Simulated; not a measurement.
## Be₂ZnTe₃ (P3m1)

These are results of an electronic-structure code, DFT PBE, scalar-relativistic, plane waves, PAW, not measurements.

Cutoff 420 eV; k points 12×12×4 on the computed 6-atom cell (Γ-centred); Gaussian smearing, width 0.02 eV; no spin polarisation.

The structure is relaxed at this level of theory with its symmetry kept, and needn't be the ground state of this composition.

```
Be Zn Te
1.0
     4.12575    0.00000    0.00000
    -2.06288    3.57301    0.00000
     0.00000    0.00000   10.14577
Be Zn Te
2 1 3
Direct
  0.00000 0.00000 0.99262
  0.33333 0.66667 0.67399
  0.66667 0.33333 0.33632
  0.33333 0.66667 0.91601
  0.66667 0.33333 0.59776
  0.00000 0.00000 0.23331
```

| Item | Value |
| --- | --- |
| Space group | P3m1 (No. 156) |
| Volume per atom | 24.93 Å³ |
| Formation energy from the elements' standard states (uncorrected) | -0.366 eV/atom |
| Kohn–Sham band gap | 1.87 eV, indirect from Γ to M |
| Orbital (Löwdin) character of the top 1 eV of the valence band | Te 5p 90 %, unprojected 7 % |
| Electron masses at the edge by direction of the standard setting (m_e; one valley, along these axes only; no spin-orbit coupling) | x: 0.32; y: 0.63; z: 0.39 |
| Hole masses at the edge by direction of the standard setting (m_e; one valley, along these axes only; no spin-orbit coupling) | x: 0.63, 0.12; y: 0.63, 0.12; z: 1.3, 1.3 |
| Bader charge by site (e) | Be (1 in the cell) 1.46, Be (1 in the cell) 1.46, Zn (1 in the cell) 0.50, Te (1 in the cell) -1.45, Te (1 in the cell) -1.21, Te (1 in the cell) -0.76 |

Spin-orbit coupling is left out, which matters for the bands of heavy elements.

The cell was found from a structure generator's guess, not taken from experiment. Kohn–Sham gaps at this level usually fall short of measured ones.

Wall-clock times with 6 atoms in the input, where recorded: PBE cell relaxation, 5.8 min; PBE single point, 8 min. They ran on one thread of Intel Xeon at 2.5 GHz (Skylake/Cascade Lake). Launch command: `dft run input.yaml --threads 1 --pin off --max-ram 2560MiB --backend cpu --events-out ev --progress --plain --runs-dir out`. This isn't a like-for-like benchmark. The hosts were shared, and the program was a development build.
